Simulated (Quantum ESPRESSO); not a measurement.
# LiF (Griceite): phonons by linear response, part 2 of 5

How does LiF (Griceite) vibrate, and is this structure a minimum?

Quantum ESPRESSO 7.5; DFT PBE, scalar-relativistic, plane waves, PseudoDojo norm-conserving pseudopotentials.

So far. Step 2 (A first look): A gap of 9.1 eV opens on this mesh, so the crystal is taken as an insulator; the start stands at 1.7 GPa. Step 4 (Self-consistent run for the response): The cell stands at -0.012 GPa, close enough for phonons.

**5. Phonons on a q mesh**

Linear response treats each wavevector in the unit cell, with no supercell; the 4×4×4 mesh fixes the range of the force constants to be had.

Contents of ph.in:

```
phonons
&INPUTPH
  prefix = 'x'
  outdir = './tmp'
  fildyn = 'x.dyn'
  tr2_ph = 1.0d-18
  epsil  = .true.
  ldisp  = .true.
  nq1    = 4
  nq2    = 4
  nq3    = 4
/
```

The run is started by

```sh
> OMP_NUM_THREADS=1 mpirun -n 4 ph.x -nk 4 -in ph.in > ph.out
```

Numbers of over 12 decimals in the logs are rounded to 6 here.

Output:

```text
[banners, grids, parts of the stress and lines that vanish by symmetry left out]
[banner, memory and clock lines left out]
Program PHONON v.7.5

[...]
Exchange-correlation= PBE
                           (   1   4   3   4   0   0   0)
[...]
(   8 q-points):
[...]
kinetic-energy cut-off    =      92.0000  Ry
     charge density cut-off    =     368.0000  Ry
     convergence threshold     =      1.0E-18
[...]
Exchange-correlation= PBE
                           (   1   4   3   4   0   0   0)
[...]
q = (   0.0000000   0.0000000   0.0000000 )
     49 Sym.Ops. (with q -> -q+G )
     G cutoff =  274.5281  (  13539 G-vectors)     FFT grid: ( 36, 36, 36)
     number of k points=    72
[...]
Mode symmetry, O_h (m-3m)  point group:
[...]
Dielectric constant
[...]
End of electric fields calculation
          Dielectric constant in cartesian axis
          (       2.043951227       0.000000000      -0.000000000 )
          (       0.000000000       2.043951227      -0.000000000 )
          (       0.000000000      -0.000000000       2.043951227 )
          Effective charges (d Force / dE) in cartesian axis without acoustic sum rule applied (asr)
           atom    1  Li    Mean Z*:        1.05467
      Ex  (        1.05467        0.00000       -0.00000 )
      Ey  (        0.00000        1.05467       -0.00000 )
      Ez  (       -0.00000       -0.00000        1.05467 )
           atom    2  F     Mean Z*:       -1.05468
      Ex  (       -1.05468       -0.00000        0.00000 )
      Ey  (        0.00000       -1.05468       -0.00000 )
      Ez  (       -0.00000       -0.00000       -1.05468 )
          Effective charges Sum: Mean:       -0.00001
[...]
Effective charges (d Force / dE) in cartesian axis with asr applied:
           atom    1  Li    Mean Z*:        1.05467
[...]
atom    2  F     Mean Z*:       -1.05467
[...]
Representation #   1 modes #   1   2   3
[...]
End of self-consistent calculation
     Convergence has been achieved
     Representation #   2 modes #   4   5   6
[...]
End of self-consistent calculation
     Convergence has been achieved
[...]
Dielectric constant in cartesian axis
          (       2.043951227       0.000000000      -0.000000000 )
          (       0.000000000       2.043951227      -0.000000000 )
          (       0.000000000      -0.000000000       2.043951227 )
          Effective charges (d Force / dE) in cartesian axis without acoustic sum rule applied (asr)
           atom    1  Li    Mean Z*:        1.05467
      Ex  (        1.05467        0.00000       -0.00000 )
      Ey  (        0.00000        1.05467       -0.00000 )
      Ez  (       -0.00000       -0.00000        1.05467 )
           atom    2  F     Mean Z*:       -1.05468
      Ex  (       -1.05468       -0.00000        0.00000 )
      Ey  (        0.00000       -1.05468       -0.00000 )
      Ez  (       -0.00000       -0.00000       -1.05468 )
          Effective charges Sum: Mean:       -0.00001
[...]
Effective charges (d Force / dE) in cartesian axis with asr applied:
           atom    1  Li    Mean Z*:        1.05467
[...]
atom    2  F     Mean Z*:       -1.05467
[...]
Effective charges (d P / du) in cartesian axis
[...]
q = (    0.000000000   0.000000000   0.000000000 )
[...]
freq (    1) =      -0.222661 [THz] =      -7.427170 [cm-1]
     freq (    2) =      -0.222661 [THz] =      -7.427170 [cm-1]
     freq (    3) =      -0.222661 [THz] =      -7.427170 [cm-1]
     freq (    4) =       8.100916 [THz] =     270.217478 [cm-1]
     freq (    5) =       8.100916 [THz] =     270.217478 [cm-1]
     freq (    6) =       8.100916 [THz] =     270.217478 [cm-1]
[...]
Mode symmetry, O_h (m-3m)  point group:
     freq (   1-   3) =         -7.4  [cm-1]   --> T_1u G_15  G_4- I
     freq (   4-   6) =        270.2  [cm-1]   --> T_1u G_15  G_4- I
[...]
Mode symmetry, C_3v (3m)   point group:
[...]
Representation #   1 mode #   1
[...]
End of self-consistent calculation
     Convergence has been achieved
     Representation #   2 mode #   2
[...]
End of self-consistent calculation
     Convergence has been achieved
     Representation #   3 modes #   3   4
[...]
Convergence has been achieved
     Representation #   4 modes #   5   6
[...]
Convergence has been achieved
[...]
q = (   -0.176776695   0.176776695  -0.176776695 )
[...]
freq (    1) =       3.937452 [THz] =     131.339245 [cm-1]
     freq (    2) =       3.937452 [THz] =     131.339245 [cm-1]
     freq (    3) =       7.514737 [THz] =     250.664638 [cm-1]
     freq (    4) =       8.086707 [THz] =     269.743510 [cm-1]
     freq (    5) =       8.086707 [THz] =     269.743510 [cm-1]
     freq (    6) =      18.187792 [THz] =     606.679433 [cm-1]
[...]
Mode symmetry, C_3v (3m)   point group:
     freq (   1-   2) =        131.3  [cm-1]   --> E    L_3
     freq (   3-   3) =        250.7  [cm-1]   --> A_1  L_1
     freq (   4-   5) =        269.7  [cm-1]   --> E    L_3
     freq (   6-   6) =        606.7  [cm-1]   --> A_1  L_1
[...]
Mode symmetry, D_3d (-3m)  point group:
[...]
Representation #   1 mode #   1
[...]
Convergence has been achieved
     Representation #   2 modes #   2   3
[...]
Convergence has been achieved
     Representation #   3 mode #   4
[...]
Convergence has been achieved
     Representation #   4 modes #   5   6
[...]
Convergence has been achieved
[...]
q = (    0.353553391  -0.353553391   0.353553391 )
[...]
freq (    1) =       5.835627 [THz] =     194.655575 [cm-1]
     freq (    2) =       5.835627 [THz] =     194.655575 [cm-1]
[...]
Mode symmetry, D_3d (-3m)  point group:
     freq (   1-   2) =        194.7  [cm-1]   --> E_g  L_3
     freq (   3-   4) =        262.3  [cm-1]   --> E_u  L_3'
     freq (   5-   5) =        372.4  [cm-1]   --> A_1g L_1
     freq (   6-   6) =        580.9  [cm-1]   --> A_2u L_2'
[...]
Mode symmetry, C_4v (4mm)  point group:
[...]
Convergence has been achieved
[...]
Convergence has been achieved
[...]
Convergence has been achieved
[...]
Convergence has been achieved
[...]
q = (    0.000000000   0.353553391   0.000000000 )
[...]
Mode symmetry, C_4v (4mm)  point group:
     freq (   1-   2) =        175.1  [cm-1]   --> E    G_5 D_5
     freq (   3-   3) =        238.1  [cm-1]   --> A_1  G_1 D_1
     freq (   4-   5) =        289.7  [cm-1]   --> E    G_5 D_5
     freq (   6-   6) =        541.2  [cm-1]   --> A_1  G_1 D_1
[...]
Mode symmetry, C_s (m)     point group:
[...]
q = (    0.530330086  -0.176776695   0.530330086 )
[...]
Mode symmetry, C_s (m)     point group:
     freq (   1-   1) =        218.8  [cm-1]   --> A''
     freq (   2-   2) =        254.3  [cm-1]   --> A'
     freq (   3-   3) =        287.7  [cm-1]   --> A''
     freq (   4-   4) =        316.2  [cm-1]   --> A'
     freq (   5-   5) =        340.6  [cm-1]   --> A'
     freq (   6-   6) =        487.3  [cm-1]   --> A'
[...]
Mode symmetry, C_2v (mm2)  point group:
[...]
q = (    0.353553391   0.000000000   0.353553391 )
[...]
Mode symmetry, C_2v (mm2)  point group:
     freq (   1-   1) =        185.9  [cm-1]   --> B_1  D_3  S_3
     freq (   2-   2) =        259.3  [cm-1]   --> B_2  D_4  S_4
     freq (   3-   3) =        268.2  [cm-1]   --> B_1  D_3  S_3
     freq (   4-   4) =        306.0  [cm-1]   --> A_1  D_1  S_1
     freq (   5-   5) =        328.5  [cm-1]   --> B_2  D_4  S_4
     freq (   6-   6) =        525.7  [cm-1]   --> A_1  D_1  S_1
[...]
Mode symmetry, D_4h(4/mmm) point group:
[...]
Convergence has been achieved
[...]
Convergence has been achieved
[...]
Convergence has been achieved
[...]
Convergence has been achieved
[...]
q = (    0.000000000  -0.707106781   0.000000000 )
[...]
freq (    5) =       9.876043 [THz] =     329.429322 [cm-1]
     freq (    6) =      13.388498 [THz] =     446.592234 [cm-1]
[...]
Mode symmetry, D_4h(4/mmm) point group:
     freq (   1-   2) =        239.9  [cm-1]   --> E_u  X_5' M_5'
     freq (   3-   4) =        310.7  [cm-1]   --> E_u  X_5' M_5'
     freq (   5-   5) =        329.4  [cm-1]   --> A_2u X_4' M_4'
     freq (   6-   6) =        446.6  [cm-1]   --> A_2u X_4' M_4'
[...]
Mode symmetry, D_2d (-42m) point group:
[...]
Representation #   1 mode #   1
[...]
Convergence has been achieved
     Representation #   2 mode #   2
[...]
Convergence has been achieved
     Representation #   3 modes #   3   4
[...]
End of self-consistent calculation
     Convergence has been achieved
     Representation #   4 modes #   5   6
[...]
End of self-consistent calculation
     Convergence has been achieved
[...]
q = (   -0.353553391  -0.707106781   0.000000000 )
[...]
freq (    1) =       7.734663 [THz] =     258.000583 [cm-1]
     freq (    2) =       8.975349 [THz] =     299.385403 [cm-1]
     freq (    3) =       8.975349 [THz] =     299.385403 [cm-1]
     freq (    4) =      10.449704 [THz] =     348.564611 [cm-1]
     freq (    5) =      11.351467 [THz] =     378.644177 [cm-1]
     freq (    6) =      11.351467 [THz] =     378.644177 [cm-1]
[...]
Mode symmetry, D_2d (-42m) point group:
     freq (   1-   1) =        258.0  [cm-1]   --> A_1  X_1  W_1
     freq (   2-   3) =        299.4  [cm-1]   --> E    X_5  W_3
     freq (   4-   4) =        348.6  [cm-1]   --> B_2  X_3  W_2
     freq (   5-   6) =        378.6  [cm-1]   --> E    X_5  W_3
```

Wall time 21 min (4 MPI ranks of Intel Xeon Platinum 8375C at 2.90GHz (Ice Lake), shared host); 82 min of CPU time.

Read from the output:

```
miss of the charge sum rule                                        : 1.00e-5 e
largest acoustic frequency at the zone centre before the sum rule  : -7.43 cm⁻¹
highest optical zone-centre mode (no LO-TO term)                   : 270.2 cm⁻¹
lowest optical zone-centre mode                                    : 270.2 cm⁻¹
mean high-frequency dielectric constant                            : 2.044
largest Born charge in size (third of the trace)                   : 1.055 e
lowest mode on the q mesh (acoustic ones at the zone centre apart) : 131.3 cm⁻¹
```

Frequencies (cm⁻¹) at each irreducible wavevector; negative means imaginary. Frequencies by wavevector:

| q (fractions) | star | mode 1 | mode 2 | mode 3 | mode 4 | mode 5 | mode 6 |
| --- | --- | --- | --- | --- | --- | --- | --- |
| 0 0 0 | 1 | -7.43 | -7.43 | -7.43 | 270.2 | 270.2 | 270.2 |
| 0 0 0.25 | 8 | 131.3 | 131.3 | 250.7 | 269.7 | 269.7 | 606.7 |
| 0 0 -0.5 | 4 | 194.7 | 194.7 | 262.3 | 262.3 | 372.4 | 580.9 |
| 0 0.25 0.25 | 6 | 175.1 | 175.1 | 238.1 | 289.7 | 289.7 | 541.2 |
| 0 0.25 -0.5 | 24 | 218.8 | 254.3 | 287.7 | 316.2 | 340.6 | 487.3 |
| 0 0.25 -0.25 | 12 | 185.9 | 259.3 | 268.2 | 306 | 328.5 | 525.7 |
| 0 -0.5 -0.5 | 3 | 239.9 | 239.9 | 310.7 | 310.7 | 329.4 | 446.6 |
| 0.25 -0.5 -0.25 | 6 | 258 | 299.4 | 299.4 | 348.6 | 378.6 | 378.6 |

Born charge (rows field, columns displacement), before the sum rule (e), principal values of the symmetric part by kind of site:

```csv
atom,atoms with these values,low,middle,high,mean
Li1,1,1.05,1.05,1.05,1.05
F2,1,-1.05,-1.05,-1.05,-1.05
```

In full for F2:

```
-1.05  0.00  0.00
 0.00 -1.05  0.00
 0.00  0.00 -1.05
```

High-frequency dielectric tensor:

```
2.04 0.00 0.00
0.00 2.04 0.00
0.00 0.00 2.04
```

The acoustic modes at Γ come out as far as 7.4 cm⁻¹ from zero, where they should vanish, a small numerical error; the Born charges miss their sum rule by 1.0e-5 e, which is good.

**6. Force constants in real space**

The dynamical matrices of the mesh are Fourier-transformed to force constants in real space, after the long-range dipole part is taken out.

Contents of q2r.in:

```
&INPUT
  fildyn = 'x.dyn'
  zasr   = 'crystal'
  flfrc  = 'x.fc'
/
```

The run is started by

```sh
> q2r.x < q2r.in > q2r.out
```

Output:

```text
[banners, grids, parts of the stress and lines that vanish by symmetry left out]
[banner, memory and clock lines left out]
Program Q2R v.7.5

  reading grid info from file x.dyn0

  reading force constants from file x.dyn1
 macroscopic fields = T
   2.04395   0.00000   0.00000
   0.00000   2.04395  -0.00000
[...]
na=            1
[...]
na=            2
[...]
0.00000  -1.05468  -0.00000
  -0.00000  -0.00000  -1.05468
  Norm of the difference between old and new effective charges:    8.28093e-06
  alpha Ewald:   0.746000
  nqs=            1
 q=   0.00000000  0.00000000  0.00000000
  reading force constants from file x.dyn2
  alpha Ewald:   0.746000
  nqs=            8
 q=  -0.17677670  0.17677670 -0.17677670
[...]
reading force constants from file x.dyn7
  alpha Ewald:   0.746000
  nqs=            3
[...]
reading force constants from file x.dyn8
  alpha Ewald:   0.746000
  nqs=            6
[...]
q=  -0.70710678 -0.35355339  0.00000000
 q=  -0.00000000 -0.35355339 -0.70710678

      q-space grid ok, #points =   64

      fft-check warning: sum of imaginary terms = 3.533928E-09
```

Run time: 0.7 s. Hardware: 1 thread.

**7. Dispersion**

From the force constants any wavevector is cheap; points of the mesh come back as solved, but for the sum rule and, in polar crystals, the LO-TO term at Γ; the rest is interpolation.

Contents of matdyn.in:

```
&INPUT
  asr              = 'crystal'
  flfrc            = 'x.fc'
  flfrq            = 'x.freq'
  flvec            = 'x.modes'
  q_in_band_form   = .true.
  q_in_cryst_coord = .true.
/
8
  0.0000000   0.0000000   0.0000000  12  ! GAMMA
 -0.0000000   0.5000000   0.5000000  12  ! X
 -0.0000000   0.6250000   0.3750000   1  ! U
 -0.3750000   0.3750000  -0.0000000  12  ! K
  0.0000000   0.0000000   0.0000000  12  ! GAMMA
 -0.0000000   0.5000000  -0.0000000  12  ! L
 -0.2500000   0.5000000   0.2500000  12  ! W
 -0.0000000   0.5000000   0.5000000   1  ! X
```

The run is started by

```sh
> matdyn.x -in matdyn.in > matdyn.out
```

Output:

```text
[banner, memory and clock lines left out]
Program MATDYN v.7.5

 mass for atomic type   1 not given; uses mass from file x.fc
 mass for atomic type   2 not given; uses mass from file x.fc
 Norm of the difference between old and new effective charges:    8.372e-17

 Norm of the difference between old and new force-constants:   1.20294e-05
```

Elapsed: 0.72 s, on 1 thread.

Numbers from this step:

```yaml
lowest_frequency_on_the_path: 0 cm⁻¹
```

Matdyn.x, sum rule crystal. Phonon branches along the path, in cm⁻¹:

```
    point  branch 1  branch 2  branch 3  branch 4  branch 5  branch 6
        Γ         0         0         0       270       270       623
  halfway       175       175       238       290       290       541
        X       240       240       311       311       329       447
  halfway       237       260       307       325       335       438
        U       230       296       296       313       395       410
jump to K       230       296       296       313       395       410
  halfway       147       204       260       265       306       572
        Γ         0         0         0       270       270       623
  halfway       131       131       251       270       270       607
        L       195       195       262       262       372       581
  halfway       217       255       284       314       356       500
        W       258       299       299       349       379       379
  halfway       249       264       322       329       331       428
        X       240       240       311       311       329       447
```

The phonon branches as a text plot (rows in cm⁻¹):

```
    610 |****                     ************
    584 |    *                  **            *****
    558 |     *                *                   **
    532 |      *              *                      *
    506 |       **           *                        *
    480 |         *
    454 |          ****     *                          *       **
    428 |              *****                            *    **
    402 |                 **                             *  *
    376 |                *  *                    ****   ****
    350 |               *    *                 **    ***  ***
    324 |          *******  ****              *       ****  *****
    298 |     *************** *****                  * *****    *
    272 |*****  *       *   ***** **********************    **
    246 |      *    *****     ** *          *        ** *********
    221 |        ***     ****              *        ****
    195 |     * *            ** * *             *****
    169 |    * *               * *        *   **
    143 |   * *                 * **     *  **
    117 |    *                   * **      *
     91 |  **                     *     * *
     65 |  *                       ****  *
     39 | *                          ** *
     13 |*                             *
         Γ           X  U|K            Γ         L        W     X
```

All branches are real along the path.

**8. Sums over the zone**

Sums over the zone need many more wavevectors than were solved, so the interpolation is sampled on a dense mesh.

Contents of matdyn.in:

```
&INPUT
  asr    = 'crystal'
  flfrc  = 'x.fc'
  dos    = .true.
  fldos  = 'x.dos'
  nk1    = 19
  nk2    = 19
  nk3    = 19
  deltaE = 1.0
/
```

The run is started by

```sh
> matdyn.x -in matdyn.in > matdyn.out
```

Output:

```text
[banner, memory and clock lines left out]
Program MATDYN v.7.5

 mass for atomic type   1 not given; uses mass from file x.fc
 mass for atomic type   2 not given; uses mass from file x.fc
 Norm of the difference between old and new effective charges:    8.372e-17

 Norm of the difference between old and new force-constants:   1.20294e-05
```

Run time: 12 s. Hardware: 1 thread.

Read from the output:

```yaml
share_of_modes_beyond_3i_cm_minus1_on_the_dense_interpolated_mesh: 0
zero_point_energy_per_atom: 57.13 meV
heat_capacity_at_300_k: 20.67 J/(mol atoms K)
vibrational_entropy_at_300_k: 19.14 J/(mol atoms K)
```

The phonon density of states has structure finer than the step of the table below, so its rows give means over 25 cm⁻¹, whole bins alone (the curve runs from 0 to 620 cm⁻¹). Peaks (cm⁻¹: height): total 236.0: 0.0221, 268.0: 0.0476, 316.0: 0.0499, 356.0: 0.0177; F 236.0: 0.0209, 268.0: 0.0159, 316.0: 0.0300, 356.0: 0.00966; Li 268.0: 0.0317, 444.0: 0.00545.

Tetrahedra. Table of phonon density of states by wavenumber; means over each step; values in 1/cm⁻¹/cell:

| wavenumber (cm⁻¹) | total | F | Li |
| --- | --- | --- | --- |
| 25 | 6.1e-5 | 4.4e-5 | 1.4e-5 |
| 50 | 3.6e-4 | 2.6e-4 | 9.3e-5 |
| 75 | 9.3e-4 | 7.0e-4 | 2.4e-4 |
| 100 | 0.00183 | 0.00139 | 4.4e-4 |
| 125 | 0.00319 | 0.00248 | 7.1e-4 |
| 150 | 0.00530 | 0.00426 | 0.00104 |
| 175 | 0.00900 | 0.00763 | 0.00137 |
| 200 | 0.0171 | 0.0157 | 0.00142 |
| 225 | 0.0208 | 0.0197 | 0.00117 |
| 250 | 0.0167 | 0.0148 | 0.00193 |
| 275 | 0.0416 | 0.0148 | 0.0268 |
| 300 | 0.0383 | 0.0121 | 0.0262 |
| 325 | 0.0263 | 0.0135 | 0.0128 |
| 350 | 0.0132 | 0.00629 | 0.00690 |
| 375 | 0.00530 | 0.00155 | 0.00375 |
| 400 | 8.9e-4 | 6.7e-5 | 8.2e-4 |
| 425 | 0.00363 | 3.5e-4 | 0.00328 |
| 450 | 0.00547 | 6.0e-4 | 0.00487 |
| 475 | 0.00493 | 5.1e-4 | 0.00442 |
| 500 | 0.00503 | 5.3e-4 | 0.00449 |
| 525 | 0.00524 | 5.8e-4 | 0.00465 |
| 550 | 0.00551 | 6.6e-4 | 0.00484 |
| 575 | 0.00552 | 7.7e-4 | 0.00475 |
| 600 | 0.00339 | 7.2e-4 | 0.00267 |

Harmonic thermodynamic functions per atom, summed over the density of states scaled to three modes an atom; melting is ignored. Thermodynamic functions:

```
T (K)  F_vib (meV/atom)  S (J/mol-atom/K)  C_V (J/mol-atom/K)
    0             57.13                 0                   0
   50             57.09             0.335               1.206
  100             56.35             2.945               7.468
  200             48.94             11.47               16.87
  300             32.95             19.14               20.67
  400              9.78             25.34               22.36
  500             -19.2             30.44               23.23
  600            -53.03             34.72               23.73
  700            -90.97              38.4               24.04
  800            -132.5             41.63               24.25
  900            -177.1             44.49               24.39
 1000            -224.6             47.07               24.49
```

At 300 K the heat capacity has reached 83 % of the Dulong-Petit value.

(Part 2 of 5 ends here.)

[Host names and launcher messages were left out of these logs when they were recorded.]

[Logs are printed without paths, hosts, clocks, repeated set-up lines and the standing remarks that a program may print on its own settings, such as how far it seeks lower states.]

[Hosts, paths, dates, database ids (printed as entryN), source tags and the programs' standing remarks are cut or masked in the printed files.]
